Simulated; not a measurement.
# Ni started on a Sn site in rutile SnO2, 72 atoms, charge −1

All numbers come from an electronic-structure code (PAW, plane waves, no spin–orbit coupling) at the single k point (¼, ¼, ¼) without its symmetry partners. The atoms were relaxed with PBEsol in a fixed cell; other functionals are single points on those atoms unless said otherwise. The valence top and gap of the host come from its small cell on a dense mesh, with the band extrema sought between the mesh points, lined up by the mean potential, PBEsol gap 0.92 eV, HSE06 gap 2.75 eV. The charge correction uses an assumed dielectric constant of 12.

Relaxed structure:

```xyz
72
Lattice="9.5381 0.0000 0.0000 0.0000 9.5381 0.0000 0.0000 0.0000 9.6363" Properties=species:S:1:pos:R:3 pbc="T T T"
Sn    0.0012    0.0030    0.0123
Sn    0.0015    0.0032    3.2124
Sn    0.0021    0.0027    6.4123
Sn    0.0009    4.7735    0.0037
Sn    0.0003    4.7722    3.2125
Sn    0.0019    4.7709    6.4208
Sn    4.7691    0.0042    0.0036
Sn    4.7698    0.0036    3.2120
Sn    4.7716    0.0017    6.4206
Sn    4.7682    4.7749    0.0527
Sn    4.7735    4.7687    6.3714
Sn    2.4127    2.4160    1.6298
Sn    2.4146    2.4157    4.7947
Sn    2.3777    2.3793    8.0313
Sn    2.4212    7.1212    1.6203
Sn    2.4230    7.1184    4.7973
Sn    2.4007    7.1424    8.0272
Sn    7.1180    2.4250    1.6263
Sn    7.1191    2.4224    4.8040
Sn    7.1409    2.4015    8.0337
Sn    7.1261    7.1296    1.6302
Sn    7.1276    7.1287    4.7943
Sn    7.1631    7.1649    8.0299
Ni    4.7706    4.7724    3.2121
O     1.4662    1.4674    0.0136
O     1.4561    1.4573    3.2122
O     1.4668    1.4682    6.4120
O     1.4898    6.2100    0.0024
O     1.4362    6.2468    3.2111
O     1.4939    6.2060    6.4156
O     6.2034    1.4964    0.0091
O     6.2458    1.4376    3.2133
O     6.2088    1.4907    6.4224
O     6.2344    6.2325    9.6274
O     6.2260    6.2268    3.2125
O     6.2313    6.2352    6.4330
O     3.3102    3.3091    9.6279
O     3.3161    3.3157    3.2120
O     3.3072    3.3117    6.4338
O     3.3323    8.0535    0.0022
O     3.2951    8.1064    3.2112
O     3.3370    8.0479    6.4152
O     8.0467    3.3386    0.0092
O     8.1043    3.2969    3.2137
O     8.0507    3.3341    6.4222
O     8.0741    8.0758    0.0128
O     8.0859    8.0864    3.2121
O     8.0747    8.0765    6.4110
O     0.9163    3.8481    1.6014
O     0.9165    3.8460    4.8222
O     0.9051    3.8338    8.0310
O     0.9386    8.6031    1.6011
O     0.9398    8.6031    4.8225
O     0.9309    8.6118    8.0297
O     5.6504    3.8943    1.7174
O     5.6574    3.8834    4.7220
O     5.6830    3.8596    8.0333
O     5.6948    8.6263    1.6010
O     5.6960    8.6263    4.8219
O     5.7085    8.6371    8.0317
O     3.8443    0.9180    1.6022
O     3.8462    0.9181    4.8238
O     3.8325    0.9072    8.0293
O     3.8842    5.6613    1.7027
O     3.8909    5.6505    4.7074
O     3.8580    5.6841    8.0276
O     8.6008    0.9416    1.6017
O     8.6023    0.9405    4.8233
O     8.6105    0.9324    8.0318
O     8.6247    5.6977    1.6023
O     8.6244    5.6966    4.8238
O     8.6359    5.7102    8.0296
```

Chemical potentials μ are those of reference phases of the elements at zero temperature by the same functional (the usual solids, diamond for C, grey Sn, and the molecules H2, N2, O2, F2, Cl2, Br2 and S8).

| functional | E(defect) − E(host) − Σ nμ + q·E_VBM (eV) | monopole (eV) | alignment (eV) | formation energy at E_F = VBM (eV) | moment (μB) | wall time, shared host |
| --- | --- | --- | --- | --- | --- | --- |
| PBEsol | 5.23 | 0.18 | 0.12 | 5.53 | 1.0 | 22 s on NVIDIA GB300 (relaxation) |
| HSE06 | 5.59 | 0.18 | 0.12 | 5.89 | 1.0 | 73 s on NVIDIA GB300 |

HSE06 one-electron levels near the gap (the ten most localised at most), from the host's valence top, not corrected for the charge's images:

```
level (eV)  spin  filling  atoms sharing it  element of the atom with most weight
     -0.27  down     1.00              12.5                                     O
     -0.27  down     1.00              13.0                                     O
     -0.21    up     1.00               8.2                                     O
     -0.16  down     1.00              10.3                                     O
     -0.02    up     1.00              11.9                                     O
      0.01  down     1.00               8.9                                     O
      0.38    up     1.00               7.1                                    Ni
      2.63    up     0.00               3.5                                    Ni
```

The charge may sit partly in a band of the host, at the cell's one k point and not at the band edge; then the formation energy is too high and the charge correction doesn't apply as it stands.

All elements are taken at their own reference at once; growth conditions shift these energies, within the limits that competing phases set.

One k point and a cell of this size can leave errors of several tenths of an eV in such numbers.
